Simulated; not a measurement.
CuInO2 as one 4-atom ordering (R-3m) on the rocksalt lattice was relaxed with 5 functionals, cell and atoms free, the symmetry of the start kept (meshes: PBE 10×10×10, r2SCAN 8×8×8, PBEsol 8×8×8, LDA 8×8×8, HSE06 6×6×6). The calculation is spin-unpolarised, and the structure need not be a phase that has been made.

The PBEsol result:
```
Cu In O
1.0
     1.62344    0.93729    5.02487
    -1.62344    0.93729    5.02487
     0.00000   -1.87459    5.02487
Cu In O
1 1 2
Direct
  0.00000 0.00000 0.00000
  0.50000 0.50000 0.50000
  0.24627 0.24627 0.24627
  0.75373 0.75373 0.75373
```

The symmetry is R-3m (No. 166, trigonal); conventional cell a = 3.247 Å, c = 15.075 Å, 11.47 Å³ an atom. Around Cu lie 6 O at 2.29 Å; around In lie 6 O at 2.23 Å; around O lie 3 In at 2.23 Å and 3 Cu at 2.29 Å.

**Question.** Order the functionals by the relaxed volume, smallest first.
A. r2SCAN
B. LDA
C. PBEsol
D. PBE
E. HSE06

**Answer.** B (11.04 Å³/atom), C (11.47 Å³/atom), A (11.64 Å³/atom), E (11.80 Å³/atom), D (12.11 Å³/atom).

**Question.** What lattice does r2SCAN give?

**Answer.** a = 3.243 Å, c = 15.339 Å; the volume differs by +1.5 % from PBEsol's. Cu has 6 O at 2.32 Å; In has 6 O at 2.21 Å; O has 3 In at 2.21 Å and 3 Cu at 2.32 Å.

**Question.** How does the cell change with PBE?

**Answer.** a = 3.283 Å, c = 15.577 Å; the volume differs by +5.6 % from PBEsol's. Cu has 6 O at 2.35 Å; In has 6 O at 2.25 Å; O has 3 In at 2.25 Å and 3 Cu at 2.35 Å.

**Question.** Held at the r2SCAN cell, what mean stress do LDA and PBE find, and does its sign point to their own minimum?

**Answer.** Yes. LDA -6.38 GPa, and its relaxed volume is -5.2 % from r2SCAN's; PBE +6.34 GPa, and its relaxed volume is +4.0 % from r2SCAN's. Compression counts positive, so a positive stress asks for a larger cell.

The cell is metallic with PBE, r2SCAN, PBEsol, LDA, HSE06, and these meshes limit the relaxed cells of a metal.

Wall-clock times with 4 atoms in the input: LDA single point, 7.3 s; PBE band structure, 7.9 s; PBEsol relaxation, 24 s; LDA relaxation, 29 s; r2SCAN relaxation, 58 s; PBE relaxation, 69 s; HSE06 relaxation, 12 min. They ran on 2 threads (processor not recorded). This isn't a like-for-like benchmark. The program was a development build.
